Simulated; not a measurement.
## A series in volume scale on Ni

Results calculated with an electronic-structure code, not measured. Plane-wave DFT, scalar-relativistic PAW made under PBE with cores redone for the functional, no dispersion; the given relaxed cell is scaled uniformly, energy at zero smearing counts from the unscaled cell, pressure at the given Fermi-Dirac smearing is positive in compression.

The cell before it is scaled or strained (space group P6_3/mmc, No. 194):
```
CELL_PARAMETERS angstrom
2.50660 0.00000 0.00000
-1.25330 2.17080 0.00000
0.00000 0.00000 4.10500
ATOMIC_POSITIONS crystal
Ni 0.33333 0.66667 0.25000
Ni 0.66667 0.33333 0.75000
```

Settings of every row: spin polarised yes; functional revPBE; wave cutoff 420 eV; smearing width 0.05 eV; k mesh 16x16x9.

Atom:
```
element  starting moment (Bohr magneton)
     Ni                              0.7
     Ni                              0.7
```

Limits: search for a lower magnetic state is off; the cell comes from a prototype or a list of computed structures and needn't be the stable phase.

```
row  volume scale  V (Å³/atom)  energy change per atom (meV)  pressure (GPa)  largest site moment (Bohr magneton)
  1          0.88        9.828                        113.62           31.45                                 0.63
  2          0.92       10.275                          45.6           18.29                                 0.65
  3          0.96       10.722                         10.11            7.96                                 0.68
  4          1.04       11.615                          9.91           -6.56                                 0.73
  5          1.08       12.062                             ?               ?                                    ?
  6          1.12       12.509                         74.36          -15.64                                 0.76
```

Question: what energy change per atom and pressure should row 5 give?

Worked fit of energy change per atom. Take u = (V_r/V)^(2/3) − 1 with V_r = 10.722 Å³ an atom, which is twice the finite (Eulerian) strain; such expansions in the strain, on which the Birch-Murnaghan equation of state is built, carry the rest volume and the bulk modulus. The shown rows have u = 0.05976, 0.0288, 0, -0.05194, -0.09766. Least squares give energy change per atom = 10.467 + 814.61 × u + 15087.3 × u² meV; a straight line predicts inner rows, each left out in turn, worse (root mean square 43 against 1.4 meV). The rows lie off it by 0.59, -0.84, -0.36, 1.05, -0.45 (root mean square 0.71 meV). The withheld row has u = -0.07551, so the fit gives 10.467 + 814.61 × (-0.07551) + 15087.3 × (-0.07551)² = 34.98 meV.

The calculation gave 35.8 meV. The fit lies 0.82 meV (2.3 % of the value, 0.79 % of the column's range) below it; its largest miss of a shown row is 1.05 meV.

Worked fit of pressure. Take u = (V_r/V)^(2/3) − 1 with V_r = 10.722 Å³ an atom, which is twice the finite (Eulerian) strain; such expansions in the strain, on which the Birch-Murnaghan equation of state is built, carry the rest volume and the bulk modulus. The shown rows have u = 0.05976, 0.0288, 0, -0.05194, -0.09766. Least squares give pressure = 8.036 + 333.72 × u + 943.3 × u² GPa; a straight line predicts inner rows, each left out in turn, worse (root mean square 2.7 against 0.25 GPa). The rows lie off it by 0.10, -0.14, -0.08, 0.19, -0.08 (root mean square 0.13 GPa). The withheld row has u = -0.07551, so the fit gives 8.036 + 333.72 × (-0.07551) + 943.3 × (-0.07551)² = -11.78 GPa.

The calculation gave -11.64 GPa. The fit lies 0.14 GPa (1.2 % of the value, 0.3 % of the column's range) below it; its largest miss of a shown row is 0.19 GPa.

The other values of row 5: largest site moment 0.75 Bohr magneton.

Timing: 7 timed runs behind this (revPBE equation of state; inputs of 2 atoms) needed 7.4 to 11 s of wall time each (median 8.3 s), on 2 threads of Arm Neoverse V1. The hosts were shared, so the times are rough. The program was a development build.
